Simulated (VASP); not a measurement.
**A VASP 6.6.1 single-point calculation on CdTe**

INCAR

```
IBRION = -1
PREC = Normal
ISMEAR = -1
ENCUT = 520
ISIF = 2
NELM = 88
GGA = PE
SIGMA = 0.02
LWAVE = .FALSE.
LCHARG = .FALSE.
LREAL = .FALSE.
NSW = 0
LASPH = .TRUE.
NBANDS = 16
EDIFF = 1E-7
```

KPOINTS

```
KPOINTS created by Atomic Simulation Environment
0
Monkhorst-Pack
6 6 6
0 0 0
```

POSCAR

```
Cd Te
 1.0000000000000000
    -0.0795542853000000    3.2659999331999998    3.2659999331999998
     3.2659999331999998   -0.0795542853000000    3.2659999331999998
     3.2659999331999998    3.2659999331999998   -0.0795542853000000
 Cd  Te
   1   1
Cartesian
 -0.0151044151085499 -0.0151044151085499 -0.0151044151085499
  1.6282158103835500  1.6282158103835500  1.6282158103835500
```

The recommended PBE PAW datasets give the neutral cell 18 valence electrons.

Command

```
mpirun -np 1 vasp_std
```

OSZICAR

```
N       E                     dE             d eps       ncg     rms          rms(c)
DAV:   1     0.991733137394E+02    0.99173E+02   -0.81567E+03   896   0.965E+02
DAV:   2    -0.138683513530E+01   -0.10056E+03   -0.96313E+02  1120   0.233E+02
DAV:   3    -0.500558351660E+01   -0.36187E+01   -0.36145E+01  1032   0.462E+01
DAV:   4    -0.504128338181E+01   -0.35700E-01   -0.35698E-01  1384   0.395E+00
DAV:   5    -0.504137278462E+01   -0.89403E-04   -0.89403E-04  1096   0.185E-01    0.497E+00
DAV:   6    -0.481985511497E+01    0.22152E+00   -0.38034E-01  1072   0.699E+00    0.417E+00
DAV:   7    -0.480482213393E+01    0.15033E-01   -0.10229E-01  1096   0.203E+00    0.164E+00
DAV:   8    -0.480575322070E+01   -0.93109E-03   -0.97639E-03   944   0.110E+00    0.441E-01
DAV:   9    -0.480609712173E+01   -0.34390E-03   -0.98172E-04  1112   0.312E-01    0.947E-02
DAV:  10    -0.480615112098E+01   -0.53999E-04   -0.10770E-04  1136   0.101E-01    0.547E-02
DAV:  11    -0.480619332404E+01   -0.42203E-04   -0.81157E-05  1016   0.533E-02    0.368E-02
DAV:  12    -0.480619240042E+01    0.92362E-06   -0.31350E-06  1072   0.128E-02    0.212E-02
DAV:  13    -0.480619223853E+01    0.16190E-06   -0.77843E-07  1136   0.400E-03    0.115E-02
DAV:  14    -0.480619235139E+01   -0.11286E-06   -0.63583E-07  1024   0.434E-03    0.571E-03
DAV:  15    -0.480619239429E+01   -0.42902E-07   -0.49896E-08   984   0.187E-03
   1 F= -.48061924E+01 E0= -.48061924E+01  d E =-.209041E-10
```

From OUTCAR

```
k-points           NKPTS =     28   k-points in BZ     NKDIM =     28   number of bands    NBANDS=     16

   NELECT =      18.0000    total number of electrons

   dimension x,y,z NGX =    28 NGY =   28 NGZ =   28
   dimension x,y,z NGXF=    56 NGYF=   56 NGZF=   56

  energy-cutoff  :      520.00
  volume of cell :       72.22
      direct lattice vectors                 reciprocal lattice vectors
    -0.079554285  3.265999933  3.265999933    -0.147609426  0.151294712  0.151294712
     3.265999933 -0.079554285  3.265999933     0.151294712 -0.147609426  0.151294712
     3.265999933  3.265999933 -0.079554285     0.151294712  0.151294712 -0.147609426

 k-points in reciprocal lattice and weights: KPOINTS created by Atomic Simulation Env
   0.08333333  0.08333333  0.08333333       0.009
   0.25000000  0.08333333  0.08333333       0.028
   0.41666667  0.08333333  0.08333333       0.028
  -0.41666667  0.08333333  0.08333333       0.028
  -0.25000000  0.08333333  0.08333333       0.028
  -0.08333333  0.08333333  0.08333333       0.028
   0.25000000  0.25000000  0.08333333       0.028
   0.41666667  0.25000000  0.08333333       0.056
   ...

 E-fermi :   2.1213

 k-point     1 :       0.0833    0.0833    0.0833
  band No.  band energies     occupation
      1      -8.9989      2.00000
      2      -6.2680      2.00000
      3      -6.2680      2.00000
      4      -6.2508      2.00000
      5      -6.0543      2.00000
      6      -6.0543      2.00000
      7       1.2074      2.00000
      8       1.7118      2.00000
      9       1.7118      2.00000
     10       2.9902      0.00000
     11       6.4678      0.00000
     12       6.4678      0.00000
     13       6.5755      0.00000
     14       9.6513      0.00000
     15      10.6163      0.00000
     16      10.6163      0.00000

 k-point     2 :       0.2500    0.0833    0.0833
  band No.  band energies     occupation
      1      -8.8914      2.00000
      2      -6.2512      2.00000
      3      -6.2427      2.00000
      4      -6.1512      2.00000
      5      -6.0599      2.00000
      6      -6.0479      2.00000
      7      -0.2563      2.00000
      8       1.3068      2.00000
      9       1.5884      2.00000
     10       3.8497      0.00000
     11       6.3561      0.00000
     12       6.7240      0.00000
     13       7.3096      0.00000
     14       9.6806      0.00000
     15      10.3629      0.00000
     16      10.8229      0.00000

 k-point     3 :       0.4167    0.0833    0.0833
  band No.  band energies     occupation
      1      -8.7308      2.00000
      2      -6.2226      2.00000
      3      -6.2214      2.00000
      4      -6.0579      2.00000
      5      -6.0489      2.00000
      6      -5.8863      2.00000
      7      -1.7573      2.00000
      8       0.9682      2.00000
      9       1.2371      2.00000
     10       4.0067      0.00000
     11       7.0025      0.00000
     12       7.1019      0.00000
     13       7.9530      0.00000
     14      10.1443      0.00000
     15      10.3487      0.00000
     16      11.8571      0.00000

 ...

  Total        0.0961757      0.0961757      0.0961757      0.1892855      0.1892855      0.1892855
  in kB        2.1336117      2.1336117      2.1336117      4.1992095      4.1992095      4.1992095
  external PRESSURE =       2.1336117 kB  Pullay stress =       0.0000000 kB

 POSITION                                       TOTAL-FORCE (eV/Angst)
 -----------------------------------------------------------------------------------
      6.43734      6.43734      6.43734        -0.001053     -0.001053     -0.001053
      1.62822      1.62822      1.62822         0.001053      0.001053      0.001053
 -----------------------------------------------------------------------------------
    total drift:                                0.000570      0.000570      0.000569

  FREE ENERGIE OF THE ION-ELECTRON SYSTEM (eV)
  ---------------------------------------------------
  free  energy   TOTEN  =        -4.8061923943 eV

  energy  without entropy=       -4.8061923943  energy(sigma->0) =       -4.80619239
```

It converged. Results: gap between bands v and c on the k mesh 1.28 eV; least direct gap on the k mesh 1.28 eV; pressure 0.2 GPa. Band v is the last that the valence electrons fill when counted band by band, and c is the next.

The shifted mesh misses Γ, so a band edge there is missed.

On sound settings PBE gives a gap of 0.50 eV on its mesh and a pressure of 0.2 GPa for the intended cell.

The run took about 23 s on one core of a shared host (Intel Xeon Platinum 8488C) and held 0.17 GiB at most.
